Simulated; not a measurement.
# Formation energy of RbAcSe2 in the NaFeO2-type structure

Method: LDA, scalar-relativistic; no spin polarisation; PAW, 600 eV, 6×6×6 k-mesh, Gaussian smearing of 0.05 eV. The datasets are the program's generated set soft_2.

The start was a prototype's sites filled with these elements, not a measured cell.

It takes space group R-3m (No. 166, trigonal). Conventional cell: a = 4.507 Å, b = 4.507 Å, c = 23.166 Å, α = 90.00°, β = 90.00°, γ = 120.00°. Around Rb (site symmetry -3m) lie 6 Se at 3.42 Å. Around Ac (site symmetry -3m) lie 6 Se at 3.08 Å. Se (site symmetry 3m) has 3 Ac at 3.08 Å and 3 Rb at 3.42 Å as nearest neighbours. (Shells end 15 % past the nearest neighbour.)

The elements were computed in their standard states with the same datasets, cutoff and functional (metals past bismuth relaxed, though not below 94.5 % of their measured volumes, the rest of the way estimated from pressure and bulk modulus). Total energies depend on the potentials used, so only differences within one code and one set of settings carry meaning.

Energy of the relaxed cell (4 atoms, smearing extrapolated to zero): -29620.662 eV. Elements, in eV/atom: Rb -3170.751, Ac -15676.210, Se -5383.260.

Task: What is the formation energy?

Result: [-29620.662 − (1 × -3170.751 + 1 × -15676.210 + 2 × -5383.260)] / 4 = -1.79 eV/atom, or -173 kJ per mole of atoms.

The value is for 0 K, without zero-point energy. Uncorrected semilocal values for oxides, chalcogenides and halides often miss by tenths of an eV an atom. A negative value shows stability against the elements alone, not against other compounds or structures.

Formal charges Rb⁺, Ac³⁺, Se²⁻ balance and leave closed shells on every ion, so a band insulator is expected, and the gap is 2.26 eV.

Kohn–Sham gaps of semilocal functionals lie under measured ones, often by a third or more. These numbers lack spin–orbit coupling.

Wall time of the runs with 4 atoms in the input, where recorded: LDA fixed-volume relaxation (4 runs), 37 to 41 s each; LDA single point, 45 s. They ran on 4 threads of Arm Neoverse N1. Launch command: `dft run input.yaml --threads 4 --pin off --max-ram 4096MiB --backend cpu --events-out ev --progress --plain --runs-dir out`. This isn't a like-for-like benchmark. The hosts were shared, and the program was a development build.
